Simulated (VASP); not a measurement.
# CuO (Pm-3m) in VASP: further runs, part 2 of 2

VASP 6.6.1. Earlier steps stand in the parts before.

### 8 Elastic constants, r2SCAN

File POSCAR:

```
CuO
1.0
    2.5525506100      0.0000000000      0.0000000000
    0.0000000000      2.5525506100      0.0000000000
    0.0000000000      0.0000000000      2.5525506100
Cu O
1 1
Direct
    0.0000000000      0.0000000000      0.0000000000
    0.5000000000      0.5000000000      0.5000000000
```

File INCAR.step1:

```
SYSTEM = CuO
ALGO     = Normal         ! electronic algorithm
EDIFF    = 1E-8           ! SCF threshold, eV
EDIFFG   = -0.002         ! ionic threshold
ENCUT    = 600            ! plane-wave cutoff, eV
IBRION   = 2              ! ionic algorithm
ISIF     = 3              ! what is computed and relaxed
ISMEAR   = 0              ! smearing method
LASPH    = .True.         ! aspherical terms in the spheres
LCHARG   = .False.        ! write CHGCAR
LMIXTAU  = .True.       
LREAL    = .False.        ! projectors in reciprocal space
LWAVE    = .False.        ! write WAVECAR
METAGGA  = R2SCAN         ! meta-GGA
NELM     = 100            ! most SCF steps
NSW      = 40             ! ionic steps
PREC     = Accurate       ! precision mode
SIGMA    = 0.05           ! smearing width, eV
```

File INCAR.step2:

```
SYSTEM = CuO
ALGO     = Normal         ! electronic algorithm
EDIFF    = 1E-8           ! SCF threshold, eV
ENCUT    = 600            ! plane-wave cutoff, eV
IBRION   = 6              ! ionic algorithm
ISIF     = 3              ! what is computed and relaxed
ISMEAR   = 0              ! smearing method
LASPH    = .True.         ! aspherical terms in the spheres
LCHARG   = .False.        ! write CHGCAR
LMIXTAU  = .True.       
LREAL    = .False.        ! projectors in reciprocal space
LWAVE    = .False.        ! write WAVECAR
METAGGA  = R2SCAN         ! meta-GGA
NELM     = 100            ! most SCF steps
NFREE    = 2            
NSW      = 1              ! ionic steps
POTIM    = 0.015          ! step
PREC     = Accurate       ! precision mode
SIGMA    = 0.05           ! smearing width, eV
```

File KPOINTS:

```
k-points
0
Gamma
  7 7 7
  0 0 0
```

Potentials or basis: VASP PAW PBE potentials, release 64 (Cu, O).

On the command line:

```
cat potpaw_PBE.64/Cu/POTCAR potpaw_PBE.64/O/POTCAR > POTCAR
cp INCAR.step1 INCAR
mpirun -np 1 vasp_std > vasp.out
cp CONTCAR POSCAR
cp INCAR.step2 INCAR
mpirun -np 1 vasp_std > vasp.out
```

OUTCAR:

```text
SYSTEM = CuO
   EDIFF = 1E-8
   ENCUT = 600
   IBRION = 6
   ISIF = 3
   ISMEAR = 0
   LASPH = .True.
   LREAL = .False.
   METAGGA = R2SCAN
   NELM = 100
   NFREE = 2
   NSW = 1
   POTIM = 0.015
   PREC = Accurate

 ion  position               nearest neighbor table
   1  0.000  0.000  0.000-   2 2.25   2 2.25   2 2.25   2 2.25   2 2.25   2 2.25   2 2.25   2 2.25

   2  0.500  0.500  0.500-   1 2.25   1 2.25   1 2.25   1 2.25   1 2.25   1 2.25   1 2.25   1 2.25

  LATTYP: Found a simple cubic cell.
 ALAT       =     2.5986572428

  Lattice vectors:

[... 784 lines left out ...]
          X           Y           Z          XY          YZ          ZX
  --------------------------------------------------------------------------------
  x     0.00000     0.00000     0.00000     0.00000     0.00000     0.00000
  y     0.00000     0.00000     0.00000     0.00000     0.00000     0.00000
  z     0.00000     0.00000     0.00000     0.00000     0.00000     0.00000

 INTERNAL STRAIN TENSOR FOR ION    2 for displacements in x,y,z  (eV/Angst):
          X           Y           Z          XY          YZ          ZX
  --------------------------------------------------------------------------------
  x     0.00000     0.00000     0.00000     0.00000     0.00000     0.00000
  y     0.00000     0.00000     0.00000     0.00000     0.00000     0.00000
  z     0.00000     0.00000     0.00000     0.00000     0.00000     0.00000

 Eigenvectors and eigenvalues of the dynamical matrix
 ----------------------------------------------------

   1 f  =    5.346716 THz    33.594409 2PiTHz  178.347257 cm-1    22.112232 meV
             X         Y         Z           dx          dy          dz
      0.000000  0.000000  0.000000     0.474035   -0.000000   -0.000000
      1.299329  1.299329  1.299329    -0.880506    0.000000    0.000000
[... 21 lines left out ...]
   6 f/i=    0.153999 THz     0.967605 2PiTHz    5.136858 cm-1     0.636889 meV
             X         Y         Z           dx          dy          dz
      0.000000  0.000000  0.000000    -0.817906   -0.326068    0.000000
      1.299329  1.299329  1.299329    -0.440333   -0.175544    0.000000

--------------------------------------------------------------------------------------------------------

 ELASTIC MODULI CONTR FROM IONIC RELAXATION (kBar)
 Direction    XX          YY          ZZ          XY          YZ          ZX
 --------------------------------------------------------------------------------
 XX           0.0000      0.0000      0.0000      0.0000      0.0000      0.0000
 YY           0.0000      0.0000      0.0000      0.0000      0.0000      0.0000
 ZZ           0.0000      0.0000      0.0000      0.0000      0.0000      0.0000
 XY           0.0000      0.0000      0.0000      0.0000      0.0000      0.0000
 YZ           0.0000      0.0000      0.0000      0.0000      0.0000      0.0000
 ZX           0.0000      0.0000      0.0000      0.0000      0.0000      0.0000
 --------------------------------------------------------------------------------

 TOTAL ELASTIC MODULI (kBar)
 Direction    XX          YY          ZZ          XY          YZ          ZX
 --------------------------------------------------------------------------------
 XX        4451.0927    823.9184    823.9184     -0.0000      0.0000      0.0000
 YY         823.9184   4451.0927    823.9184      0.0000      0.0000     -0.0000
 ZZ         823.9184    823.9184   4451.0927      0.0000      0.0000      0.0000
 XY          -0.0000      0.0000      0.0000   -523.9186      0.0000      0.0000
 YZ           0.0000      0.0000      0.0000      0.0000   -523.9186      0.0000
 ZX           0.0000     -0.0000      0.0000      0.0000      0.0000   -523.9186
 --------------------------------------------------------------------------------
```

OSZICAR.step1:

```text
N       E                     dE             d eps       ncg     rms          rms(c)
DAV:   1     0.110200848253E+03    0.11020E+03   -0.96942E+03   500   0.258E+03
DAV:   2    -0.134343814731E+02   -0.12364E+03   -0.11389E+03   492   0.391E+02
DAV:   3    -0.231994405426E+02   -0.97651E+01   -0.92015E+01   568   0.122E+02
[... 41 lines left out ...]
DAV:  10    -0.169473262283E+02   -0.59521E-06   -0.92015E-07   636   0.231E-02    0.671E-04
DAV:  11    -0.169473262535E+02   -0.25229E-07   -0.12209E-07   540   0.643E-03    0.346E-04
DAV:  12    -0.169473262385E+02    0.15019E-07   -0.92834E-09   316   0.169E-03    0.513E-05
DAV:  13    -0.169473262514E+02   -0.12903E-07   -0.24327E-09   240   0.847E-04    0.491E-05
DAV:  14    -0.169473262503E+02    0.10391E-08   -0.24865E-10   240   0.246E-04
   3 F= -.16947326E+02 E0= -.16947180E+02  d E =-.331410E-01
```

Wall time 12 min (1 thread of Intel Xeon Platinum 8259CL at 2.50GHz (Skylake/Cascade Lake), shared host); peak memory 0.19 GiB.

Results:

```yaml
Relaxed_volume: 8.77 Å³/atom
Relaxed_cell: a = 2.599 Å, b = 2.599 Å, c = 2.599 Å, α = 90.00°, β = 90.00°, γ = 90.00°
Space_group_after_relaxing_to_0.05_Å: Pm-3m (No. 221)
Elastic_constants_C11_C12_C44: 445, 82, -52 GPa
Voigt_bulk_modulus: 203 GPa
Highest_phonon_frequency_at_Γ_LO-TO_splitting_left_out: 178 cm⁻¹
```

Step by step:
| step | energy change (eV) | largest force (eV/Å) | pressure (GPa) | volume (Å³) |
| --- | --- | --- | --- | --- |
| 1 | 0.0000 | 0.0000 | 12.24 | 16.63 |
| 2 | -0.0188 | 0.0000 | -6.71 | 18.21 |
| 3 | -0.0331 | 0.0000 | -0.03 | 17.55 |

Final structure:
```yaml
crystal:
  lattice:
    - [2.59866, 0.00000, 0.00000]
    - [0.00000, 2.59866, 0.00000]
    - [0.00000, 0.00000, 2.59866]
  atoms:
    - { symbol: Cu, position: [0.00000, 0.00000, 0.00000] }
    - { symbol: O, position: [0.50000, 0.50000, 0.50000] }
```

Phonon frequencies in cm⁻¹ (negative: imaginary):
```csv
q point,frequencies
"(0.000, 0.000, 0.000)",-5 -5 -5 178 178 178
```

Elastic tensor in Voigt notation (GPa, in the Cartesian axes of the cell as first typed):
```
445  82  82   0   0   0
 82 445  82   0   0   0
 82  82 445   0   0   0
  0   0   0 -52   0   0
  0   0   0   0 -52   0
  0   0   0   0   0 -52
```

Clamped-ion elastic tensor (GPa):
```
445  82  82   0   0   0
 82 445  82   0   0   0
 82  82 445   0   0   0
  0   0   0 -52   0   0
  0   0   0   0 -52   0
  0   0   0   0   0 -52
```

Caveat: the elastic tensor has a negative eigenvalue, so either the cell is unstable as it stands or the mesh is too thin; the PAW data sets were made with another functional, which shifts forces and pressure a little; the run has no spin polarisation.
